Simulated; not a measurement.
An input:

```yaml
crystal:
  lattice:
    - [3.7017332845, 0.0, 0.0]
    - [-1.8508666423, 3.2057950624, 0.0]
    - [0.0, 0.0, 6.0908000608]
  atoms:
    - { symbol: Bi, position: [0.3333333333, 0.6666666667, 0.25] }
    - { symbol: Bi, position: [0.6666666667, 0.3333333333, 0.75] }
hamiltonian:
  xc: revpbe
  pseudopotentials:
    kind: paw
    paw:
      Bi: "pseudopotentials/Bi.paw"
basis:
  ecutwfc: 420
  fft_grid_basis: typed
kpoints:
  mp_grid: { grid: [12, 12, 6], shift: [0, 0, 0] }
magnetization:
  spin_polarized: false
scf:
  occupations: { method: fermi_dirac, width: 0.1 }
  lower_state_search: "off"
output:
  stress: true
```

and its output:

```
Engine: dft, x86_64-unknown-linux-gnu
Pseudopotentials: kind: paw
Pseudopotential: Bi, paw, valence charge 15, recommended cutoff 420 eV (normal) 
Functional definition: revPBE
  parameter kappa = 1.245
  parameter beta = 0.06672455060314922
  exchange = pbe_x(kappa = kappa, mu = beta*pi^2/3)
  correlation = pbe_c(beta = beta)
Crystal: 2 atoms, lattice volume = 72.280 Å³
Basis set: ecut = 420 eV, 1389 PW (Γ)
Bands: 19, of which v1, the nominal top of the filled ones, is band 15 counted from 1 (14 counted from 0)
Symmetry: 24 space group operations
Space group: P63/mmc (ITA 194), of the structure as read, at distance tolerance 4.2e-5 Å
k-points: 76 of 864
Non-local potential: Bi, projectors of the file, l = 0: 2, l = 1: 2, l = 2: 2, l = 3: 2
PAW form: soft (Blöchl's): semilocal exchange-correlation on the pseudo side does not see the compensation charge
PAW frozen core: Bi, regenerated for the run's functional, and the local potential with it (the file was generated under x = pbe(κ = 0.804, μ = 0.2195149727645171), c = pbe(β = 0.06672455060314922))
PAW one-centre angular grid: Bi, 590 points (default); XC on 64 Gauss nodes
Initial density: superposition of atomic densities (neutral atoms: chi_scale 0, normalization atom), corrected by the library's trained network
Initial wavefunctions: pseudopotential atomic-orbital guess
Functional: x = revpbe(κ = 1.245, μ = 0.2195149727645171), c = pbe(β = 0.06672455060314922)
SCF iter   1: F=—  HF=-24814.888444 eV  |F-HF|=—  |Δ(HF+E_count)|=         —  Δρ=2.00e-3  dr2=2.41e-3  ethr=1.77e-3  ⟨swp⟩=6.0  Hψ=7095  notcnv=0
SCF iter   2: F=—  HF=-24814.887674 eV  |F-HF|=—  |Δ(HF+E_count)|=   7.70e-4  Δρ=9.01e-4  dr2=5.22e-4  ethr=8.02e-6  ⟨swp⟩=2.2  Hψ=3127  notcnv=0
SCF iter   3: F=—  HF=-24814.888022 eV  |F-HF|=—  |Δ(HF+E_count)|=   3.48e-4  Δρ=3.70e-4  dr2=1.02e-4  ethr=1.74e-6  ⟨swp⟩=3.0  Hψ=2540  notcnv=0
SCF iter   4: F=—  HF=-24814.888099 eV  |F-HF|=—  |Δ(HF+E_count)|=   7.68e-5  Δρ=7.43e-5  dr2=3.92e-6  ethr=3.38e-7  ⟨swp⟩=3.0  Hψ=2827  notcnv=0
SCF iter   5: F=—  HF=-24814.888088 eV  |F-HF|=—  |Δ(HF+E_count)|=   1.08e-5  Δρ=1.47e-5  dr2=9.92e-8  ethr=1.31e-8  ⟨swp⟩=2.0  Hψ=2562  notcnv=0
SCF iter   6: F=-24814.888088 eV  HF=-24814.888088 eV  |F-HF|=3.04e-9  |Δ(HF+E_count)|=   3.80e-8  Δρ=4.69e-6  dr2=1.08e-8  ethr=3.31e-10  ⟨swp⟩=3.4  Hψ=5726  notcnv=0
SCF 1 converged in 6 iterations: F = -24814.888088 eV  dr2 = 1.08e-8
SCF converged after 6 iterations
Free energy (F): -24814.888088 eV
Harris-Foulkes:  -24814.888088 eV  (|F-HF|=3.04e-9)
Internal energy: -24814.842283 eV  (E = F + TS)
E sigma→0 (E₀):  -24814.865185 eV
Entropy (-TS):   -0.045805 eV (-22.903 meV/atom)
Fermi energy:    9.647110 eV
--- Per-component energies (eV) ---
  E_band       = -226.837449
  E_kinetic    = 599.576924
  E_local      = -3020.532843  (includes V_loc(G=0)·N_el)
  E_nonlocal   = 1119.686075
  E_hartree    = 965.802686
  E_xc         = -301.022989
  E_vxc        = -285.621949  (∫ρ·V_xc dr)
  E_paw        = -21348.173671  (= ΣΔE_a)
  E_vpaw       = -571.546804  (= ΣTr[D̂ρ^β])
  E_aug_tail   = -0.000839  (compensation charges beyond the density's cutoff)
  E_ewald      = -2830.259735
  E_core_change = 0.082111  (= ΣΔE_core)
  E_smearing   = -0.045805  (= −TS)
  E_closure    = -0.000000  (closes the sum)
  Σ components = -24814.888088   (vs F -24814.888088, Δ=0.00e0)
--- Stress (GPa, compression-positive) ---
       -4.626955      -0.000000       0.000000
       -0.000000      -4.626955       0.000000
        0.000000       0.000000      -3.796525
  P = ⅓ Tr σ = -4.3501 GPa (-43.501 kbar)
```

Launched by

```sh
dft run input.yaml --threads 2 --pin off --max-ram 5120MiB --backend cpu --events-out ev --progress --plain --runs-dir out
```

On 2 threads of Intel(R) Xeon(R) Platinum 8488C (Sapphire Rapids) (shared host) this took about 2.3 s of wall time and 4.2 s of CPU time.
